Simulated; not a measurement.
Computed with an electronic-structure code, DFT PBE, scalar-relativistic, plane waves, PAW. Settings: cutoff 420 eV, Γ-centred meshes spaced at most about 0.3 Å⁻¹, and about 0.25 Å⁻¹ or finer for metals (2π included), Gaussian smearing. No spin polarisation in the final relaxations.

These are static total energies at zero pressure.

Two forms of HfGe₃W₂ were relaxed alike.

A.

```xyz
6
Lattice="2.6267 -4.5571 0.0000 2.6267 4.5571 0.0000 0.0000 0.0000 4.4229" Properties=species:S:1:pos:R:3 pbc="T T T"
Hf    2.6267    0.0000    0.0000
Ge    2.6267    2.9876    0.0000
Ge    2.6267   -2.9876    0.0000
Ge    0.0000    0.0000    2.2114
W     1.3134    2.2786    2.2114
W     1.3134   -2.2786    2.2114
```

B.

```xyz
6
Lattice="2.5502 -7.6603 0.0000 2.5502 7.6603 0.0000 0.0000 0.0000 2.7879" Properties=species:S:1:pos:R:3 pbc="T T T"
Hf    0.0000    0.0000    1.3939
Ge    2.5502    5.1272    0.0000
Ge    2.5502   -5.1272    0.0000
Ge    2.5502    0.0000    0.0000
W     2.5502   -2.5268    0.0000
W     2.5502    2.5268    0.0000
```

Question: Which form is favoured at zero pressure, and by what margin per atom?

Answer: A is lower, by 267 meV/atom. A has space group Cmmm (No. 65), 17.6 Å³/atom and no gap on its mesh; B has space group Cmmm (No. 65), 18.2 Å³/atom and no gap. Counting Ge atoms around Hf and W (those within 1.25 times the shortest such distance or 1.15 times the sum of covalent radii, 1.27 where that leaves under three; a plus sign parts nearer from farther groups), A has Hf 6+4, W 6 and B has Hf 8, W 4. Even the lower one lies +0.24 eV/atom against the reference forms of the elements (uncorrected), so neither is stable at this level. In A, Hf has 6 Ge at 2.99–3.06 Å, 4 Ge at 3.43 Å and 8 W at 3.44 Å; Ge on a site of symmetry m2m has 4 W at 2.67 Å, 2 Ge at 2.71 Å, 3 Ge at 2.99–3.14 Å and 3 Hf at 2.99–3.06 Å; W has 2 W at 2.63 Å, 6 Ge at 2.63–2.67 Å and 4 Hf at 3.44 Å; 1 more site not described. In B, around Hf lie 2 Hf at 2.79 Å and 8 Ge at 2.89–2.91 Å; around Ge on a site of symmetry m2m lie 3 W at 2.55–2.60 Å, 2 Ge at 2.79 Å and 2 Hf at 2.89 Å; around W lie 4 Ge at 2.53–2.60 Å and 2 W at 2.79 Å; 1 more site not described. Both come from invented guesses.

Spin–orbit coupling, which can matter for Hf and W, is left out. Cells relaxed within their symmetry can be saddle points.

Cost: of two of the runs behind this (PBE cell relaxation; inputs of 6 atoms), the shorter took 2.7 min of wall time and the longer 8 min, on one thread of Arm Neoverse V1. Launch command: `dft run input.yaml --threads 1 --pin off --max-ram 2560MiB --backend cpu --events-out ev --progress --plain --runs-dir out`. The hosts were shared, so the times are rough. The program was a development build.
